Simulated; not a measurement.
Method: DFT PBE, scalar-relativistic, plane waves, PAW. Several structures of AlIn7 from a search were relaxed, and the powder pattern of one of them was computed from 10° to 70° in 2θ (λ = 1.5406 Å).

Cu Kα1 powder pattern (kinematic, no thermal factors).
```tsv
2θ (°)	relative intensity
15.28	4
16.24	2
22.37	6
26.63	2
30.85	24
31.35	2
32.83	27
35.05	100
36.39	1
41.20	1
45.66	16
53.65	1
54.85	18
60.05	20
64.27	3
65.42	20
66.78	14
68.82	3
```

Question: Which structure gives it?
A. Space group Fm-3m (No. 225), cubic, a = 9.439 Å. Al is surrounded by 12 In at 3.34 Å; around In on a site of symmetry mmm lie 10 In at 3.34 Å and 2 Al at 3.34 Å; around In on a site of symmetry m-3m lie 12 In at 3.34 Å.
B. Space group Im-3m (No. 229), cubic, a = 7.523 Å. Al has 8 In at 3.26 Å and 6 In at 3.76 Å; In on a site of symmetry -3m is surrounded by 2 Al at 3.26 Å, 6 In at 3.26 Å and 6 In at 3.76 Å; around In on a site of symmetry 4/mmm lie 8 In at 3.26 Å, 2 Al at 3.76 Å and 4 In at 3.76 Å.
C. Space group P-6m2 (No. 187), hexagonal, a = 6.689 Å, c = 5.452 Å. Al has 12 In at 3.32–3.34 Å; In on a site of symmetry mm2 is surrounded by 10 In at 3.34–3.35 Å and 2 Al at 3.34 Å; around In on a second site of symmetry mm2 lie 10 In at 3.27–3.42 Å and 2 Al at 3.32 Å; 1 more site not described.

Answer: C. Its strongest line, at 2θ = 35.05°, has d = λ/(2 sin θ) = 2.558 Å and is the (2 0 1) reflection of the conventional P-6m2 cell with a = 6.689 Å, c = 5.452 Å. The others have their strongest lines at 32.8° (Fm-3m); 33.7° (Im-3m). In energy it is level with the lowest of those shown within the noise.

These are computed cells and needn't be stable.

Cost: 3 of the runs behind this (PBE cell relaxation; inputs of 8 atoms) took 87 s to 8.4 min of wall time each, on one thread of AMD EPYC (Zen 3). Launch command: `dft run input.yaml --threads 1 --pin off --max-ram 2560MiB --backend cpu --events-out ev --progress --plain --runs-dir out`. The hosts were shared, and the program was a development build.
